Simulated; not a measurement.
Theory: DFT PBE, scalar-relativistic, plane waves, PAW. Settings: cutoff 420 eV, Γ-centred meshes spaced at most about 0.3 Å⁻¹, and about 0.25 Å⁻¹ or finer for metals (2π included), Gaussian smearing. No spin polarisation.

These are static total energies at zero pressure.

Task: Which of these relaxed structures of Si₄BW is the lowest in energy?
1.

Space group P4/m (No. 83). a = 5.671 Å, b = 5.671 Å, c = 2.677 Å, α = 90.00°, β = 90.00°, γ = 90.00°
```
atom  site  symmetry       x       y       z
  Si    4j       m.. 0.8581  0.3448  0.0000
   B    1a     4/m.. 0.0000  0.0000  0.0000
   W    1d     4/m.. 0.5000  0.5000  0.5000
```

2.

Space group P4/mmm (No. 123). a = 5.572 Å, b = 5.572 Å, c = 3.045 Å, α = 90.00°, β = 90.00°, γ = 90.00°
```csv
atom,site,symmetry,x,y,z
Si,4j,m.2m,0.2517,0.2517,0.0000
B,1c,4/mmm,0.5000,0.5000,0.0000
W,1b,4/mmm,0.0000,0.0000,0.5000
```

3.

Space group P4/mmm (No. 123). a = 3.740 Å, b = 3.740 Å, c = 6.589 Å, α = 90.00°, β = 90.00°, γ = 90.00°
```
atom  site  symmetry       x       y       z
  Si    2h       4mm  0.5000  0.5000  0.8221
  Si    2e      mmm. 0.5000  0.0000  0.5000
   B    1d     4/mmm  0.5000  0.5000  0.5000
   W    1a     4/mmm  0.0000  0.0000  0.0000
```

4.

Space group P6/mmm (No. 191). a = 4.404 Å, b = 4.404 Å, c = 4.740 Å, α = 90.00°, β = 90.00°, γ = 120.00°
```csv
atom,site,symmetry,x,y,z
Si,4h,3m.,0.3333,0.6667,0.2506
B,1b,6/mmm,0.0000,0.0000,0.5000
W,1a,6/mmm,0.0000,0.0000,0.0000
```

Result: 1. The next of these, cell 2, lies 244 meV/atom higher. Counting Si or W atoms around B (for each partner element, those within 1.25 times its shortest distance or 1.15 times the sum of covalent radii, where it is the nearest in units of that sum or under 1.3; a plus sign parts groups by distance over the sum of covalent radii): cell 1 has B 4; cell 2 has B 4; cell 4 has B 2; cell 3 has B 4+2. Cell 1 holds Si–Si pairs (shortest 2.39 Å); cell 4 holds Si–Si bonds in all directions (shortest 2.36 Å); cell 3 holds Si–Si pairs (shortest 2.34 Å) (bonds between like non-metal atoms; other contacts aren't counted). Origin: cell 1, invented, then shaken at random and relaxed again; cell 2, cell 3 and cell 4, invented. Shaken at random and relaxed again, cell 2 falls into cell 1, 244 meV/atom lower, so it is a saddle point or a shallow minimum. Even the lowest of the cells shown lies +0.25 eV/atom against the elements.

Spin–orbit coupling, which can matter for W, is left out. Cells without such a test can be saddle points. Some structure types and database cells were kept out of the candidates from the start, so a known form may be missing.
